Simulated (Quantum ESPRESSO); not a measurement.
# GaP (F-43m): modes at Γ and the response to a field, part 4 of 5

Aim: the zone-centre modes of GaP (F-43m).

Quantum ESPRESSO 7.5; DFT PBE, scalar-relativistic, plane waves, GBRV ultrasoft pseudopotentials.

So far, gap on the k-mesh (eV): step 2 (a probe with smearing) 1.66; step 3 (relaxing the cell and atoms) 1.59; step 7 (check by a frozen phonon) 1.50; step 9 (self-consistent run for the response, volume × 0.94) 1.59.

### 10. Zone-centre response, volume × 0.94

It starts from a fresh copy of the ground state of step 9.

File ph.in:

```
phonons
&INPUTPH
  prefix = 'x'
  outdir = './tmp'
  fildyn = 's.dyn'
  tr2_ph = 1.0d-18
  epsil  = .true.
/
0.000000000000 0.000000000000 0.000000000000
```

Launch:

```
> OMP_NUM_THREADS=1 mpirun -n 4 ph.x -nk 4 -in ph.in > ph.out
```

The program printed:

```text
[banners, grids, parts of the stress and lines that vanish by symmetry left out]
[banner, memory and clock lines left out]
Program PHONON v.7.5

     ./tmp/x.save/

     IMPORTANT: XC functional enforced from input :
     Exchange-correlation= PBE
                           (   1   4   3   4   0   0   0)
     Any further DFT definition will be discarded
     Please, verify this is what you really want

     G-vector sticks info

     Reading collected, re-writing distributed wavefunctions in ./tmp/

     Number and degeneracy of irreps per q-point
       N         xq(1)         xq(2)         xq(3)   N irreps
       1   0.000000000   0.000000000   0.000000000       2
        3   3

     Calculation of q =    0.0000000   0.0000000   0.0000000

     phonons

     bravais-lattice index     =            2
     lattice parameter (alat)  =      10.1849  a.u.
     unit-cell volume          =     264.1275 (a.u.)^3
     number of atoms/cell      =            2
     number of atomic types    =            2
     kinetic-energy cut-off    =      55.0000  Ry
     charge density cut-off    =     440.0000  Ry
     convergence threshold     =      1.0E-18
     beta                      =       0.7000
     number of iterations used =            4
     Exchange-correlation= PBE
                           (   1   4   3   4   0   0   0)

     celldm(1)=   10.18493  celldm(2)=    0.00000  celldm(3)=    0.00000
     celldm(4)=    0.00000  celldm(5)=    0.00000  celldm(6)=    0.00000

     crystal axes: (cart. coord. in units of alat)
               a(1) = ( -0.5000  0.0000  0.5000 )
               a(2) = (  0.0000  0.5000  0.5000 )
               a(3) = ( -0.5000  0.5000  0.0000 )

     reciprocal axes: (cart. coord. in units 2 pi/alat)
               b(1) = ( -1.0000 -1.0000  1.0000 )
               b(2) = (  1.0000  1.0000  1.0000 )
               b(3) = ( -1.0000  1.0000 -1.0000 )

     Atoms inside the unit cell:

     Cartesian axes

     site n.  atom      mass           positions (alat units)
        1  Ga     69.7230   tau(    1) = (    0.00000    0.00000    0.00000  )
        2  P      30.9738   tau(    2) = (   -0.25000    0.25000    0.25000  )

     Computing dynamical matrix for
                    q = (   0.0000000   0.0000000   0.0000000 )

     25 Sym.Ops. (with q -> -q+G )

     G cutoff = 1156.1354  (  41151 G-vectors)     FFT grid: ( 50, 50, 50)
     G cutoff =  578.0677  (  14361 G-vectors)  smooth grid: ( 36, 36, 36)
     number of k points=    29
                       cart. coord. in units 2pi/alat
        k(    1) = (   0.0000000   0.0000000   0.0000000), wk =   0.0039062
        k(    2) = (  -0.1250000   0.1250000  -0.1250000), wk =   0.0312500
        k(    3) = (  -0.2500000   0.2500000  -0.2500000), wk =   0.0312500
        [... further k-points left out ...]

     PseudoPot. # 1 for Ga read from file:
     ./pseudo/Ga.upf
     Pseudo is Ultrasoft + core correction, Zval = 19.0
     Using radial grid of  871 points,  6 beta functions with:
                l(1) =   0
                l(2) =   0
                l(3) =   1
                l(4) =   1
                l(5) =   2
                l(6) =   2
     Q(r) pseudized with  8 coefficients,  rinner =    1.250   1.250   1.250
                                                       1.250   1.250

     PseudoPot. # 2 for P  read from file:
     ./pseudo/P.upf
     Pseudo is Ultrasoft + core correction, Zval =  5.0
     Using radial grid of  903 points,  6 beta functions with:
                l(1) =   0
                l(2) =   0
                l(3) =   1
                l(4) =   1
                l(5) =   2
                l(6) =   2
     Q(r) pseudized with  8 coefficients,  rinner =    1.300   1.300   1.300
                                                       1.300   1.300

     Mode symmetry, T_d (-43m)  point group:

     Electric field:
     Dielectric constant
     Born effective charges as d Force / d E

     Atomic displacements:
     There are    2 irreducible representations

     Representation     1      3 modes -  To be done

     Representation     2      3 modes -  To be done

     Alpha used in Ewald sum =   2.8000

     Electric Fields Calculation

      iter #   1   av.it.:   8.4
      thresh= 1.000E-02 alpha_mix =  0.700 |ddv_scf|^2 =  5.230E-08

      iter #   2   av.it.:  20.8
      thresh= 2.287E-05 alpha_mix =  0.700 |ddv_scf|^2 =  4.571E-09

      iter #   3   av.it.:  19.5
      thresh= 6.761E-06 alpha_mix =  0.700 |ddv_scf|^2 =  2.133E-10

      iter #   4   av.it.:  20.7
      thresh= 1.461E-06 alpha_mix =  0.700 |ddv_scf|^2 =  1.622E-12

      iter #   5   av.it.:  21.5
      thresh= 1.273E-07 alpha_mix =  0.700 |ddv_scf|^2 =  3.290E-14

      iter #   6   av.it.:  21.5
      thresh= 1.814E-08 alpha_mix =  0.700 |ddv_scf|^2 =  5.687E-16

      iter #   7   av.it.:  21.1
      thresh= 2.385E-09 alpha_mix =  0.700 |ddv_scf|^2 =  4.022E-17

      iter #   8   av.it.:  20.9
      thresh= 6.342E-10 alpha_mix =  0.700 |ddv_scf|^2 =  2.390E-19

     End of electric fields calculation

          Dielectric constant in cartesian axis

          (      10.833744329       0.000000000       0.000000000 )
          (       0.000000000      10.833744329      -0.000000000 )
          (       0.000000000       0.000000000      10.833744329 )

          Effective charges (d Force / dE) in cartesian axis without acoustic sum rule applied (asr)

           atom    1  Ga    Mean Z*:        2.09130
      Ex  (        2.09130        0.00000        0.00000 )
      Ey  (        0.00000        2.09130        0.00000 )
      Ez  (        0.00000        0.00000        2.09130 )
           atom    2  P     Mean Z*:       -2.19663
      Ex  (       -2.19663        0.00000        0.00000 )
      Ey  (        0.00000       -2.19663        0.00000 )
      Ez  (        0.00000        0.00000       -2.19663 )

          Effective charges Sum: Mean:       -0.10533
             -0.10533        0.00000        0.00000
              0.00000       -0.10533        0.00000
              0.00000        0.00000       -0.10533

          Effective charges (d Force / dE) in cartesian axis with asr applied:
           atom    1  Ga    Mean Z*:        2.14396
      E*x (        2.14396        0.00000       -0.00000 )
      E*y (        0.00000        2.14396        0.00000 )
      E*z (        0.00000        0.00000        2.14396 )
           atom    2  P     Mean Z*:       -2.14396
      E*x (       -2.14396       -0.00000        0.00000 )
      E*y (       -0.00000       -2.14396       -0.00000 )
      E*z (       -0.00000       -0.00000       -2.14396 )

     Representation #   1 modes #   1   2   3

     Self-consistent Calculation

      iter #   1   av.it.:   7.4
      thresh= 1.000E-02 alpha_mix =  0.700 |ddv_scf|^2 =  3.028E-08

      iter #   2   av.it.:  21.7
      thresh= 1.740E-05 alpha_mix =  0.700 |ddv_scf|^2 =  2.082E-09

      iter #   3   av.it.:  20.6
      thresh= 4.563E-06 alpha_mix =  0.700 |ddv_scf|^2 =  6.856E-11

      iter #   4   av.it.:  20.8
      thresh= 8.280E-07 alpha_mix =  0.700 |ddv_scf|^2 =  1.263E-13

      iter #   5   av.it.:  22.5
      thresh= 3.554E-08 alpha_mix =  0.700 |ddv_scf|^2 =  7.183E-15

      iter #   6   av.it.:  22.0
      thresh= 8.475E-09 alpha_mix =  0.700 |ddv_scf|^2 =  8.742E-17

[...]
End of self-consistent calculation

     Convergence has been achieved

     Representation #   2 modes #   4   5   6

     Self-consistent Calculation

[...]
iter #   3   av.it.:  23.4
      thresh= 2.489E-05 alpha_mix =  0.700 |ddv_scf|^2 =  1.898E-09

      iter #   4   av.it.:  23.9
      thresh= 4.356E-06 alpha_mix =  0.700 |ddv_scf|^2 =  2.583E-11

      iter #   5   av.it.:  21.9
      thresh= 5.082E-07 alpha_mix =  0.700 |ddv_scf|^2 =  2.747E-12

      iter #   6   av.it.:  21.3
      thresh= 1.657E-07 alpha_mix =  0.700 |ddv_scf|^2 =  3.102E-14

      iter #   7   av.it.:  21.5
      thresh= 1.761E-08 alpha_mix =  0.700 |ddv_scf|^2 =  1.964E-15

      iter #   8   av.it.:  22.2
      thresh= 4.432E-09 alpha_mix =  0.700 |ddv_scf|^2 =  3.017E-17

      iter #   9   av.it.:  22.4
      thresh= 5.493E-10 alpha_mix =  0.700 |ddv_scf|^2 =  2.139E-19

     End of self-consistent calculation

     Convergence has been achieved

     Number of q in the star =    1
     List of q in the star:
          1   0.000000000   0.000000000   0.000000000

          Dielectric constant in cartesian axis

          (      10.833744329       0.000000000       0.000000000 )
          (       0.000000000      10.833744329      -0.000000000 )
          (       0.000000000       0.000000000      10.833744329 )

          Effective charges (d Force / dE) in cartesian axis without acoustic sum rule applied (asr)

           atom    1  Ga    Mean Z*:        2.09130
      Ex  (        2.09130        0.00000        0.00000 )
      Ey  (        0.00000        2.09130        0.00000 )
      Ez  (        0.00000        0.00000        2.09130 )
           atom    2  P     Mean Z*:       -2.19663
      Ex  (       -2.19663        0.00000        0.00000 )
      Ey  (        0.00000       -2.19663        0.00000 )
      Ez  (        0.00000        0.00000       -2.19663 )

          Effective charges Sum: Mean:       -0.10533
             -0.10533        0.00000        0.00000
              0.00000       -0.10533        0.00000
              0.00000        0.00000       -0.10533

          Effective charges (d Force / dE) in cartesian axis with asr applied:
           atom    1  Ga    Mean Z*:        2.14396
      E*x (        2.14396        0.00000       -0.00000 )
      E*y (        0.00000        2.14396        0.00000 )
      E*z (        0.00000        0.00000        2.14396 )
           atom    2  P     Mean Z*:       -2.14396
      E*x (       -2.14396       -0.00000        0.00000 )
      E*y (       -0.00000       -2.14396       -0.00000 )
      E*z (       -0.00000       -0.00000       -2.14396 )

     Diagonalizing the dynamical matrix

     q = (    0.000000000   0.000000000   0.000000000 )

 **************************************************************************
     freq (    1) =       0.122164 [THz] =       4.074966 [cm-1]
     freq (    2) =       0.122164 [THz] =       4.074966 [cm-1]
     freq (    3) =       0.122164 [THz] =       4.074966 [cm-1]
     freq (    4) =      11.162602 [THz] =     372.344326 [cm-1]
     freq (    5) =      11.162602 [THz] =     372.344326 [cm-1]
     freq (    6) =      11.162602 [THz] =     372.344326 [cm-1]
 **************************************************************************

     Mode symmetry, T_d (-43m)  point group:

     freq (   1-   3) =          4.1  [cm-1]   --> T_2  G_15 P_4   I+R
     freq (   4-   6) =        372.3  [cm-1]   --> T_2  G_15 P_4   I+R
```

Run time: 2 min. Hardware: 4 MPI ranks of Intel Xeon Platinum 8375C at 2.90GHz (Ice Lake), shared host.

This step gave:

```
miss of the charge sum rule                                       : 0.1053 e
largest acoustic frequency at the zone centre before the sum rule : 4.07 cm⁻¹
highest optical zone-centre mode (no LO-TO term)                  : 372.3 cm⁻¹
lowest optical zone-centre mode                                   : 372.3 cm⁻¹
mean high-frequency dielectric constant                           : 10.83
largest Born charge in size (third of the trace)                  : 2.197 e
```

Born charge (rows field, columns displacement), before the sum rule (e), principal values of the symmetric part by kind of site:

```
atom  atoms with these values    low  middle   high   mean
 Ga1                        1   2.09    2.09   2.09   2.09
  P2                        1  -2.20   -2.20  -2.20  -2.20
```

In full for Ga1:

```
2.09 0.00 0.00
0.00 2.09 0.00
0.00 0.00 2.09
```

High-frequency dielectric tensor:

```
10.83  0.00  0.00
 0.00 10.83  0.00
 0.00  0.00 10.83
```

The highest optical mode without the LO-TO term lies at 372.3 cm⁻¹.

### 11. Ground state, volume × 0.97

File scf.in:

```
&CONTROL
  calculation = 'scf'
  prefix      = 'x'
  outdir      = './tmp'
  pseudo_dir  = './pseudo'
  tprnfor     = .true.
  tstress     = .true.
/
&SYSTEM
  ibrav       = 2
  celldm(1)   = 10.29214384
  nat         = 2
  ntyp        = 2
  ecutwfc     = 55.0
  ecutrho     = 440.0
  occupations = 'fixed'
  nbnd        = 14
/
&ELECTRONS
  conv_thr         = 1.0d-12
  mixing_beta      = 0.7
  electron_maxstep = 100
/
ATOMIC_SPECIES
 Ga     69.7230  Ga.upf
 P      30.9738  P.upf
ATOMIC_POSITIONS crystal
 Ga     0.000000000   0.000000000   0.000000000
 P      0.250000000   0.250000000   0.250000000
K_POINTS automatic
 8 8 8 0 0 0
```

Launch:

```
> OMP_NUM_THREADS=1 mpirun -n 4 pw.x -nk 4 -in scf.in > scf.out
```

The program printed:

```text
[banners, grids, parts of the stress and lines that vanish by symmetry left out]
[banner, memory and clock lines left out]
Program PWSCF v.7.5

[...]
kinetic-energy cutoff     =      55.0000  Ry
     charge density cutoff     =     440.0000  Ry
     scf convergence threshold =      1.0E-12
[...]
Exchange-correlation=  SLA  PW   PBX  PBC
                           (   1   4   3   4   0   0   0)
[...]
24 Sym. Ops. (no inversion) found
[...]
number of k points=    29
[...]
End of self-consistent calculation
[...]
highest occupied, lowest unoccupied level (ev):     7.7536    9.3958
!    total energy              =    -430.92326023 Ry
[...]
convergence has been achieved in  15 iterations
[...]
atom    1 type  1   force =    -0.00000000    0.00000000   -0.00000000
     atom    2 type  2   force =     0.00000000    0.00000000    0.00000000
     Total force =     0.000000     Total SCF correction =     0.000000
[...]
total   stress  (Ry/bohr**3)                   (kbar)     P=       26.89
[...]
XML data file, charge density, pseudopotentials, collected wavefunctions
```

It took 8.3 s on 4 MPI ranks.

This step gave:

| Item | Value |
| --- | --- |
| volume per atom | 20.19 Å³ |
| pressure | 2.689 GPa |
| gap on the k-mesh | 1.642 eV |

### 12. Zone-centre response, volume × 0.97

It starts from a fresh copy of the ground state of step 11.

ph.in is that of step 10.

Launch:

```
> OMP_NUM_THREADS=1 mpirun -n 4 ph.x -nk 4 -in ph.in > ph.out
```

The program printed:

```text
[banners, grids, parts of the stress and lines that vanish by symmetry left out]
[banner, memory and clock lines left out]
Program PHONON v.7.5

[...]
Exchange-correlation= PBE
                           (   1   4   3   4   0   0   0)
[...]
kinetic-energy cut-off    =      55.0000  Ry
     charge density cut-off    =     440.0000  Ry
     convergence threshold     =      1.0E-18
[...]
Exchange-correlation= PBE
                           (   1   4   3   4   0   0   0)
[...]
q = (   0.0000000   0.0000000   0.0000000 )
     25 Sym.Ops. (with q -> -q+G )
     G cutoff = 1180.6050  (  42615 G-vectors)     FFT grid: ( 50, 50, 50)
     G cutoff =  590.3025  (  15065 G-vectors)  smooth grid: ( 36, 36, 36)
     number of k points=    29
[...]
Mode symmetry, T_d (-43m)  point group:
[...]
Dielectric constant
[...]
End of electric fields calculation
          Dielectric constant in cartesian axis
[...]
Ey  (        0.00000        2.14348        0.00000 )
      Ez  (       -0.00000        0.00000        2.14348 )
           atom    2  P     Mean Z*:       -2.25244
      Ex  (       -2.25244        0.00000       -0.00000 )
      Ey  (        0.00000       -2.25244        0.00000 )
      Ez  (       -0.00000       -0.00000       -2.25244 )
          Effective charges Sum: Mean:       -0.10896
[...]
Effective charges (d Force / dE) in cartesian axis with asr applied:
           atom    1  Ga    Mean Z*:        2.19796
[...]
atom    2  P     Mean Z*:       -2.19796
[...]
q = (    0.000000000   0.000000000   0.000000000 )
[...]
freq (    1) =       0.101199 [THz] =       3.375629 [cm-1]
     freq (    2) =       0.101199 [THz] =       3.375629 [cm-1]
     freq (    3) =       0.101199 [THz] =       3.375629 [cm-1]
     freq (    4) =      10.747098 [THz] =     358.484603 [cm-1]
     freq (    5) =      10.747098 [THz] =     358.484603 [cm-1]
     freq (    6) =      10.747098 [THz] =     358.484603 [cm-1]
[...]
Mode symmetry, T_d (-43m)  point group:
     freq (   1-   3) =          3.4  [cm-1]   --> T_2  G_15 P_4   I+R
     freq (   4-   6) =        358.5  [cm-1]   --> T_2  G_15 P_4   I+R
```

Run time: 2.2 min. Hardware: 4 MPI ranks.

Read from the output:

| Item | Value |
| --- | --- |
| miss of the charge sum rule | 0.1090 e |
| largest acoustic frequency at the zone centre before the sum rule | 3.38 cm⁻¹ |
| highest optical zone-centre mode (no LO-TO term) | 358.5 cm⁻¹ |
| lowest optical zone-centre mode | 358.5 cm⁻¹ |
| mean high-frequency dielectric constant | 11.15 |
| largest Born charge in size (third of the trace) | 2.252 e |

Born charge (rows field, columns displacement), before the sum rule (e), principal values of the symmetric part by kind of site:

```
atom  atoms with these values    low  middle   high   mean
 Ga1                        1   2.14    2.14   2.14   2.14
  P2                        1  -2.25   -2.25  -2.25  -2.25
```

In full for Ga1:

```
2.14 0.00 0.00
0.00 2.14 0.00
0.00 0.00 2.14
```

The highest optical mode without the LO-TO term lies at 358.5 cm⁻¹, -13.9 from the run before.

### 13. Ground state, volume × 1.03

scf.in, as its differences from that of step 11:

```diff
@@ -10,3 +10,3 @@
   ibrav       = 2
-  celldm(1)   = 10.29214384
+  celldm(1)   = 10.50012198
   nat         = 2
```

Launch:

```
> OMP_NUM_THREADS=1 mpirun -n 4 pw.x -nk 4 -in scf.in > scf.out
```

The program printed:

```text
[banners, grids, parts of the stress and lines that vanish by symmetry left out]
[banner, memory and clock lines left out]
Program PWSCF v.7.5

[...]
kinetic-energy cutoff     =      55.0000  Ry
     charge density cutoff     =     440.0000  Ry
     scf convergence threshold =      1.0E-12
[...]
Exchange-correlation=  SLA  PW   PBX  PBC
                           (   1   4   3   4   0   0   0)
[...]
24 Sym. Ops. (no inversion) found
[...]
number of k points=    29
[...]
End of self-consistent calculation
[...]
highest occupied, lowest unoccupied level (ev):     6.9808    8.3353
!    total energy              =    -430.92356227 Ry
[...]
convergence has been achieved in  15 iterations
[...]
atom    1 type  1   force =     0.00000000   -0.00000000    0.00000000
     atom    2 type  2   force =     0.00000000    0.00000000   -0.00000000
     Total force =     0.000000     Total SCF correction =     0.000000
[...]
total   stress  (Ry/bohr**3)                   (kbar)     P=      -19.85
[...]
XML data file, charge density, pseudopotentials, collected wavefunctions
```

Wall time 8.6 s (4 MPI ranks).

This step gave:

* volume per atom: 21.44 Å³
* pressure: -1.985 GPa
* gap on the k-mesh: 1.354 eV

(Continued in part 5 of 5.)

[Host names and launcher messages were left out of these logs when they were recorded.]

[Logs are printed without paths, hosts, clocks, repeated set-up lines and the standing remarks that a program may print on its own settings, such as how far it seeks lower states.]

[Hosts, paths, dates, database ids (printed as entryN), source tags and the programs' standing remarks are cut or masked in the printed files.]
